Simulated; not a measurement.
## Pressure against volume in SrHf2O5

The structure comes from a proposed guess, relaxed at this level; another structure or a mixture of phases may lie lower.

Method: DFT PBE, scalar-relativistic, plane waves, PAW. Settings of the last relaxation (16-atom cell): 420 eV, 6×6×2 k points, Gaussian smearing of 0.02 eV, no spin polarisation.

Space group Cmcm (No. 63). a = 3.970 Å, b = 11.078 Å, c = 11.361 Å, α = 90.00°, β = 90.00°, γ = 90.00°
| atom | site | symmetry | x | y | z |
| --- | --- | --- | --- | --- | --- |
| Sr | 4c | m2m | 0.5000 | 0.3087 | 0.7500 |
| Hf | 8f | m.. | 0.0000 | 0.1299 | 0.5639 |
| O | 8f | m.. | 0.5000 | 0.4549 | 0.6007 |
| O | 8f | m.. | 0.5000 | 0.1904 | 0.9460 |
| O | 4c | m2m | 0.5000 | 0.3187 | 0.2500 |

The cell was set to several volumes, with shape and atoms relaxed at each where symmetry leaves them free. Pressure is positive in compression, and energies count from the lowest row.

```csv
row,V (Å³/atom),P (GPa),ΔE (meV/atom),gap on mesh (eV)
1,13.740,22.65,118.8,4.83
2,14.208,?,?,?
3,14.677,9.59,26.5,4.70
4,15.145,4.41,6.2,4.61
5,15.613,-0.01,0.0,4.52
6,16.082,-3.76,5.6,4.44
7,16.550,-6.92,21.4,4.35
8,17.175,-10.10,54.9,4.19
```

Question: Find B = −V·ΔP/ΔV from rows 4 and 6 and from rows 1 and 3, and from the two its slope B′ and its value B0 at zero pressure.

Answer: Rows 4 and 6 give −(15.145 + 16.082)/2 × (-3.76 − (4.41))/(16.082 − 15.145) = 136.1 GPa at a mean pressure of 0.33 GPa. Rows 1 and 3 give −(13.740 + 14.677)/2 × (9.59 − (22.65))/(14.677 − 13.740) = 198.0 GPa at a mean pressure of 16.12 GPa. So B′ = (198.0 − 136.1)/(16.12 − (0.33)) = 3.92 and B0 = 136.1 − 3.92 × (0.33) = 134.8 GPa. A third-order Birch–Murnaghan fit to all the energies gives B0 = 134.2 GPa and B′ = 4.4.

Question: Estimate the pressure and energy of row 2.

Answer: From row 5, V0 = 15.613 × (1 + (-0.01)/134.8) = 15.612 Å³/atom. Murnaghan's form P = (B0/B′)·[(V0/V)^B′ − 1] gives (134.8/3.92) × [(15.612/14.208)^3.92 − 1] = 15.37 GPa; the computed pressure is 15.64 GPa, so the estimate is off by -0.27 GPa. The work of compression from row 3, with the mean of the two pressures, gives ΔE = 26.5 + (15.37 + 9.59)/2 × (14.677 − 14.208)/160.2 × 1000 = 63.0 meV/atom (1 eV/Å³ = 160.2 GPa); the computed value is 63.1 meV/atom.

Question: Fit the gap against pressure through the other rows and estimate it at the computed pressure of row 2.

Answer: Over the 7 rows the mean pressure is 2.2657 GPa and the mean gap is 4.520 eV. The sums of products of deviations are S_xx = 752.5 and S_xy = 13.95, so the slope is 13.95/752.5 = 0.01854 (r = 0.96, rms misfit 0.06 eV). At 15.64 GPa the line gives 4.520 + (0.01854) × (15.64 − 2.2657) = 4.77 eV. The computed value is 4.78 eV, so the line is off by -0.01 eV, no more than the largest miss among the fitted rows (0.10 eV). The rows follow a line poorly: the gap bends, or the lowest transition changes along the series.

Spin–orbit coupling, which can matter for Hf, is left out. Kohn–Sham gaps at this level usually fall short of measured ones. All volumes keep the k mesh of the relaxed cell. A later test with randomly moved atoms came back to the same energy, though modes that don't fit the test's cell weren't probed.

Compression widens the gap at every step, from 4.19 eV in the most expanded cell to 4.83 eV in the densest. In a d⁰ hafnate the valence band is mainly O 2p and the lowest conduction states are probably Hf 5d, antibonding towards oxygen. Shorter Hf–O contacts would push these states up, which seems to outweigh the band broadening that works to close the gap. Part of the bend against pressure is elastic: the lattice stiffens as it shrinks, so each further gigapascal changes the distances less. A change in the lowest transition isn't needed to explain that part, though it isn't excluded.

The bulk modulus near 134 GPa fits an ionic oxide held together by strong Hf–O bonds but softened by the larger, more weakly bound Sr ions. It is well settled by these data, whereas B′ depends more on how the curve is evaluated, as 3.92 against 4.4 shows. The volume-averaged response doesn't reveal which axis takes up most of the compression.

Wall-clock times with 16 atoms in the input, where recorded: PBE cell relaxation (2 runs), 31 s to 1.8 min each; PBE fixed-volume relaxation (7 runs), 65 s to 2 min each. They ran on one thread of AMD EPYC 9R45 (Zen 5). Launch command: `dft run input.yaml --threads 1 --pin off --max-ram 2560MiB --backend cpu --events-out ev --progress --plain --runs-dir out`. The times give a sense of scale, and aren't a controlled comparison. The hosts were shared, and the program was a development build.
